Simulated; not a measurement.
These are results of DFT PBE, scalar-relativistic, plane waves, PAW, and for the lanthanide a 4f-in-core norm-conserving potential, not measurements. All cells share a 660 eV cutoff and Γ-centred k meshes spaced about 0.3 Å⁻¹ or finer (0.25 for metals, 2π included). No spin polarisation.

Temperature and zero-point effects are left out.

Two relaxed structures of Na₄PrF:

1.

```
Na Pr F
1.0
     7.85564    0.00000    0.00000
    -3.92782    6.80319    0.00000
     0.00000    0.00000    3.28534
Na Pr F
4 1 1
Cartesian
  0.0000 4.5355 0.0000
  2.4360 5.9419 1.6427
  -2.4360 5.9419 1.6427
  0.0000 1.7226 1.6427
  3.9278 2.2677 0.0000
  0.0000 0.0000 0.0000
```

2.

```
Na Pr F
1.0
     4.59719    0.00000    0.00000
     0.00000    4.59719    0.00000
     0.00000    0.00000    8.39701
Na Pr F
4 1 1
Cartesian
  0.0000 0.0000 5.9981
  0.0000 0.0000 2.3990
  2.2986 0.0000 0.0000
  0.0000 2.2986 0.0000
  2.2986 2.2986 4.1985
  0.0000 0.0000 0.0000
```

Question: Which would you expect to be lower, and how large is the difference?

Answer: Cell 2 is lower, by 16 meV/atom. Cell 1 has space group P-6m2 (No. 187), 29.3 Å³/atom and no gap on its mesh; cell 2 has space group P4/mmm (No. 123), 29.6 Å³/atom and no gap. In cell 1, Na on a site of symmetry -6m2 has 8 Na at 3.26–3.29 Å; around Pr lie 2 Pr at 3.29 Å; around F lie 6 Na at 2.38 Å; 1 more site not described. In cell 2, Na on a site of symmetry 4mm is surrounded by 1 F at 2.40 Å, 4 Na at 3.32 Å, 1 Na at 3.60 Å and 4 Pr at 3.72 Å; around Pr lie 8 Na at 3.72 Å; F is surrounded by 6 Na at 2.30–2.40 Å; 1 more site not described. Both come from trial cells of a structure search, whose lowest cell (R-3m, 28.4 Å³/atom) lies 171 meV/atom below the lower of the two.

The k mesh leaves some 4 meV/atom of noise in the energy of each metallic cell. Cells relaxed within their symmetry can be saddle points. Some types were kept out of the candidates beforehand, so the set may lack a known form.

The lanthanide is trivalent by construction, without f bands, f moments or other valences.

Time and hardware: 3 of the runs behind this (PBE cell relaxation; inputs of 6 atoms) took 2 to 8.4 min of wall time each, on one thread of Arm Neoverse V1. Launch command: `dft run input.yaml --threads 1 --pin off --max-ram 2816MiB --backend cpu --events-out ev --progress --plain --runs-dir out`. The hosts were shared, and the program was a development build.
